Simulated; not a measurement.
## What a trial cell of TiZn relaxes into

Theory: DFT PBE, scalar-relativistic, plane waves, PAW.

TiZn was placed on the GeS structure type (Pnma, No. 62), with Ti in place of Ge, Zn in place of S, at a guessed volume.

The final relaxation ran on this input, with the default PAW datasets:

```yaml
crystal:
  lattice:
    - [2.2151516894, -4.8691844732, 0.0]
    - [2.2151516894, 4.8691844732, 0.0]
    - [0.0, 0.0, 3.075467058]
  atoms:
    - { symbol: Ti, position: [0.12377989, 0.87622011, 0.75] }
    - { symbol: Ti, position: [0.87622011, 0.12377989, 0.25] }
    - { symbol: Zn, position: [0.3971861362, 0.6028138638, 0.75] }
    - { symbol: Zn, position: [0.6028138638, 0.3971861362, 0.25] }
basis:
  ecutwfc: 420
kpoints:
  mp_grid: { grid: [12, 12, 16] }
hamiltonian:
  xc: pbe
scf:
  occupations: { method: gaussian, width: 0.1 }
output:
  forces: true
  stress: true
  eigenvalues: true
relax:
  adjacent_minimum: "off"
  f_tol: 0.01
  max_steps: 80
  cell: { stress_tol: 0.05 }
```

Launched as:

```bash
dft run input.yaml --threads 1 --pin off --max-ram 2560MiB --backend cpu --events-out ev --progress --plain --runs-dir out
```

Time: 3.2 min on 1 thread of Intel(R) Xeon(R) CPU @ 2.60GHz (Ice Lake), on a shared host, peak memory 0.89 GiB.

The program printed at the end:

```
SCF converged after 9 iterations
Free energy (F): -11637.389350 eV
Harris-Foulkes:  -11637.389350 eV  (|F-HF|=1.82e-12)
Internal energy: -11637.370858 eV  (E = F + TS)
E sigma→0 (E₀):  -11637.380104 eV
Entropy (-TS):   -0.018491 eV (-4.623 meV/atom)
Fermi energy:    11.655269 eV
--- Per-component energies (eV) ---
  E_band       = -234.339311
  E_kinetic    = 804.547506
  E_local      = -4863.741982  (includes V_loc(G=0)·N_el)
  E_nonlocal   = 1231.220906
  E_hartree    = 2028.489591
  E_xc         = -471.520693
  E_vxc        = -350.489567  (∫ρ·V_xc dr)
  E_paw        = -5737.658160  (= ΣΔE_a)
  E_vpaw       = -1112.854889  (= ΣTr[D̂ρ^β])
  E_aug_tail   = -0.000470  (compensation charges beyond the density's cutoff)
  E_ewald      = -4628.707558
  E_smearing   = -0.018491  (= −TS)
  E_closure    =  0.000000  (closes the sum)
  Σ components = -11637.389350   (vs F -11637.389350, Δ=0.00e0)
--- Forces (eV/Å), atoms counted from 1 ---
  atom   1  Ti     0.00000000    -0.00004660     0.00000000
  atom   2  Ti     0.00000000     0.00004660     0.00000000
  atom   3  Zn     0.00000000     0.00030391     0.00000000
  atom   4  Zn     0.00000000    -0.00030391     0.00000000
  max |Σ_I F_I| component: 2.78e-17 eV/Å
--- Stress (GPa, compression-positive) ---
       -0.027488       0.000000       0.000000
        0.000000      -0.007538       0.000000
        0.000000       0.000000      -0.032650
  P = ⅓ Tr σ = -0.0226 GPa (-0.226 kbar)
--- Relaxed structure (5 steps of the walk, 5 accepted, 1 SCFs on fresh bases) ---
  F+E_penalty+E_count = -11637.38934976 eV   max|allowed force component| = 3.039e-4 eV/Å   (the final SCF, on the basis selected at the relaxed cell)
  cell:  # Å, volume = 66.3797 Å³
    - [2.205753, -4.861149, 0.000000]
    - [2.205753, 4.861149, 0.000000]
    - [0.000000, 0.000000, 3.095347]
  atoms:
    - { symbol: Ti, position: [0.123165, 0.876835, 0.750000] }
    - { symbol: Ti, position: [0.876835, 0.123165, 0.250000] }
    - { symbol: Zn, position: [0.397662, 0.602338, 0.750000] }
    - { symbol: Zn, position: [0.602338, 0.397662, 0.250000] }
```

Total energies depend on the potentials used, so only differences within one code and one set of settings carry meaning.

The result has space group Cmcm (No. 63). Around Ti lie 5 Zn at 2.67–2.70 Å, 2 Ti at 2.85 Å, 2 Ti at 3.10 Å and 2 Zn at 3.11 Å; around Zn lie 2 Zn at 2.52 Å, 5 Ti at 2.67–2.70 Å, 2 Zn at 3.10 Å and 2 Ti at 3.11 Å.

Against the elements it lies at 0.00 eV/atom. Energies over the elements count from the elements' standard structures at the same level, with no empirical corrections.

The k mesh leaves about 4 meV/atom of noise in metals.

A structure relaxed within its symmetry needn't be a true minimum.